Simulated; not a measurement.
# BiPbCl$_{5}$ (P1) at 3 levels of theory

One geometry, relaxed with PBE; plane waves with PAW potentials, scalar-relativistic unless the row names spin-orbit coupling. No spin polarisation but for the spin–orbit row. Gaps are the least over mesh and band path; pressure is positive in compression.

```cif
data_structure
_symmetry_space_group_name_H-M 'P 1'
_symmetry_Int_Tables_number 1
_cell_length_a 4.3528
_cell_length_b 6.0574
_cell_length_c 9.1267
_cell_angle_alpha 92.644
_cell_angle_beta 90.032
_cell_angle_gamma 90.468
_cell_volume 240.38
loop_
_atom_site_label
_atom_site_type_symbol
_atom_site_fract_x
_atom_site_fract_y
_atom_site_fract_z
_atom_site_occupancy
Bi1 Bi 0.00078 0.77799 0.48810 1
Pb1 Pb 0.49847 0.81994 0.92961 1
Cl1 Cl 0.99772 0.38987 0.38305 1
Cl2 Cl 0.99753 0.57251 0.74657 1
Cl3 Cl 0.50047 0.84118 0.29726 1
Cl4 Cl 0.50183 0.00739 0.65744 1
Cl5 Cl 0.00320 0.09112 0.99797 1
```

```json
{"level": "PBE", "cutoff (eV)": "420", "k mesh": "6×4×4", "gap (eV)": "3.23", "pressure (GPa)": "0.0"}
{"level": "r2SCAN", "cutoff (eV)": "500", "k mesh": "6×4×4", "gap (eV)": "3.61", "pressure (GPa)": "-1.0"}
{"level": "PBE with spin-orbit coupling", "cutoff (eV)": "420", "k mesh": "6×4×4", "gap (eV)": "2.36", "pressure (GPa)": "0.1"}
```

Spin-orbit coupling matters for the bands of heavy elements and enters only rows that name it. The cell holds layers, chains or molecules and no dispersion correction was added, so their binding is poorly described.

It was reached by relaxing an invented guess, and it needn't be the stable form of this composition.

Wall time of the runs with 7 atoms in the input, where recorded: PBE cell relaxation, 25 s; PBE single point, 89 s; r2SCAN single point, 2.6 min; PBE single point with spin-orbit coupling, 3.4 min. They ran on 4 threads of Arm Neoverse V2. Launch command: `dft run input.yaml --threads 4 --pin off --max-ram 8192MiB --backend cpu --events-out ev --progress --plain --runs-dir out`. Each time covers all that its run computed. The hosts were shared, so the times are rough. The program was a development build.
